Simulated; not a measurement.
# Vacancy on the Sb site of ThSb₂ (UAs2-type structure)

Level of theory: DFT, PBEsol, scalar-relativistic, no spin polarisation; plane waves to 420 eV with PAW datasets, 2×2×2 k-mesh, Gaussian smearing of 0.05 eV. The datasets are the program's generated set soft_2.

The start was a prototype's sites filled with these elements; the Crystallography Open Database holds the compound in this structure.

One Sb atom is removed from a 2×2×1 supercell (24 sites) at the volume of the relaxed crystal; the cell stays neutral and its atoms are relaxed. The perfect supercell:

```xyz
24
Lattice="8.7358 0.0000 0.0000 0.0000 8.7358 0.0000 0.0000 0.0000 8.9977" Properties=species:S:1:pos:R:3 pbc="T T T"
Th    2.1840    0.0000    2.4913
Th    0.0000    2.1840    6.5065
Sb    2.1840    0.0000    5.7248
Sb    0.0000    2.1840    3.2730
Sb    0.0000    0.0000    0.0000
Sb    2.1840    2.1840    0.0000
Th    2.1840    4.3679    2.4913
Th    0.0000    6.5519    6.5065
Sb    2.1840    4.3679    5.7248
Sb    0.0000    6.5519    3.2730
Sb    0.0000    4.3679    0.0000
Sb    2.1840    6.5519    0.0000
Th    6.5519    0.0000    2.4913
Th    4.3679    2.1840    6.5065
Sb    6.5519    0.0000    5.7248
Sb    4.3679    2.1840    3.2730
Sb    4.3679    0.0000    0.0000
Sb    6.5519    2.1840    0.0000
Th    6.5519    4.3679    2.4913
Th    4.3679    6.5519    6.5065
Sb    6.5519    4.3679    5.7248
Sb    4.3679    6.5519    3.2730
Sb    4.3679    4.3679    0.0000
Sb    6.5519    6.5519    0.0000
```

Task: What does it cost to form the vacancy, with the atom put into elemental Sb in its standard state?

Result: 1.55 eV. So small a cell and so coarse a mesh can leave errors of tenths of an eV, and no corrections are included. The vacancy's nearest images are 8.7 Å away.

The relaxed cell with the vacancy (pressure -1.3 GPa against -0.2 GPa without it; gap zero (metallic) against zero (metallic)):

```xyz
23
Lattice="8.7358 0.0000 0.0000 0.0000 8.7358 0.0000 0.0000 0.0000 8.9977" Properties=species:S:1:pos:R:3 pbc="T T T"
Th    2.1840    0.0066    2.4701
Th    0.0263    2.1840    6.5145
Sb    2.1840   -0.0090    5.7333
Sb   -0.0198    2.1840    3.2634
Sb   -0.0808    0.0808    0.0000
Sb    2.1840    2.1840    0.0114
Th    2.1840    4.3613    2.4701
Th   -0.0066    6.5519    6.5277
Sb    2.1840    4.3769    5.7333
Sb    0.0090    6.5519    3.2644
Sb   -0.0808    4.2871    0.0000
Sb    2.1840    6.5519    0.0000
Th    6.5519   -0.0263    2.4833
Th    4.3416    2.1840    6.5145
Sb    6.5519    0.0198    5.7343
Sb    4.3878    2.1840    3.2634
Sb    4.4488    0.0808    0.0000
Th    6.5519    4.3942    2.4833
Th    4.3746    6.5519    6.5277
Sb    6.5519    4.3481    5.7343
Sb    4.3589    6.5519    3.2644
Sb    4.4488    4.2871    0.0000
Sb    6.5519    6.5519   -0.0114
```

Task: Atom 5 (Sb) hops into the vacancy (3.09 Å between the ideal sites). What barrier does a climbing-image nudged elastic band with 3 inner images give?

Result: 0.54 eV, with the band's forces under the loose tolerance of 0.08 eV/Å after 3 iterations. Energies along the band (eV): 0.00, 0.33, 0.54, 0.33, 0.00.

Task: With an assumed attempt frequency of 10¹³ s⁻¹, how often would the atom hop at 300 K and at 1000 K?

Result: Rate = ν exp(−E/k_BT): at 300 K, exp(−0.54/0.0259) gives about 9 × 10³ s⁻¹, at 1000 K, exp(−0.54/0.0862) gives about 2 × 10¹⁰ s⁻¹. An error of 0.1 eV in the barrier changes the rate at 300 K by a factor of about 50.

The band took roughly 20 core-minutes on a shared host.

No spin–orbit coupling, a notable omission for heavy elements. The cell is a metal with an odd number of electrons, and spin polarisation wasn't tried. The k-mesh is coarse, so small energy differences aren't converged.
